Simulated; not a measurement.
Level of theory: DFT PBE, scalar-relativistic, plane waves, PAW. All cells share a 420 eV cutoff and Γ-centred k meshes spaced about 0.3 Å⁻¹ or finer (0.25 for metals, 2π included). No spin polarisation in the final relaxations.

All energies are static (0 K, no zero-point motion). All come from trial cells, and lower structures may exist.

Task: Order these relaxed structures of Ga2SiS by energy, lowest first, with the energy over the lowest of them.
A.

Space group R3m:H (No. 160). a = 4.038 Å, b = 4.038 Å, c = 19.234 Å, α = 90.00°, β = 90.00°, γ = 120.00°
```
atom  site  symmetry       x       y       z
  Ga    3a        3m  0.0000  0.0000  0.0522
  Ga    3a        3m  0.3333  0.6667  0.2353
  Si    3a        3m  0.6667  0.3333  0.2606
   S    3a        3m  0.3333  0.6667  0.1045
```

B.

Space group P3m1 (No. 156). a = 3.998 Å, b = 3.998 Å, c = 6.957 Å, α = 90.00°, β = 90.00°, γ = 120.00°
```json
{"atom": "Ga", "site": "1c", "symmetry": "3m.", "x": "0.6667", "y": "0.3333", "z": "0.1461"}
{"atom": "Ga", "site": "1a", "symmetry": "3m.", "x": "0.0000", "y": "0.0000", "z": "0.7559"}
{"atom": "Si", "site": "1a", "symmetry": "3m.", "x": "0.0000", "y": "0.0000", "z": "0.1081"}
{"atom": "S", "site": "1b", "symmetry": "3m.", "x": "0.3333", "y": "0.6667", "z": "0.6161"}
```

C.

Space group P-4m2 (No. 115). a = 4.075 Å, b = 4.075 Å, c = 5.394 Å, α = 90.00°, β = 90.00°, γ = 90.00°
```json
{"atom": "Ga", "site": "2g", "symmetry": "2mm.", "x": "0.0000", "y": "0.5000", "z": "0.2305"}
{"atom": "Si", "site": "1a", "symmetry": "-4m2", "x": "0.0000", "y": "0.0000", "z": "0.0000"}
{"atom": "S", "site": "1c", "symmetry": "-4m2", "x": "0.5000", "y": "0.5000", "z": "0.5000"}
```

Result: C (0 meV/atom), A (53 meV/atom), B (150 meV/atom). Forms: C P-4m2; A R3m; B P3m1. Counting S or Si atoms around Ga (for each partner element, those within 1.25 times its shortest distance or 1.15 times the sum of covalent radii, where it is the nearest in units of that sum or under 1.3; a slash parts the counts of unlike sites): C has Ga 4; A has Ga 4; B has Ga 3/4.

No dispersion correction is applied, so the spacing and binding between layers, chains or molecules are poorly described (P3m1), and this can change margins and order among such cells. With atoms moved at random, P-4m2 came back. Without a clear test, and held by symmetry: R3m and P3m1.

Some structure types and database cells were kept out of the candidates from the start, so a known form may be missing.

Timing: 6 of the runs behind this (PBE cell relaxation; inputs of 4 atoms) took 13 s to 3.2 min of wall time each (median 79 s), on one thread of Arm Neoverse V2. Launch command: `dft run input.yaml --threads 1 --pin off --max-ram 2560MiB --backend cpu --events-out ev --progress --plain --runs-dir out`. The hosts were shared, so the times are rough. The program was a development build.
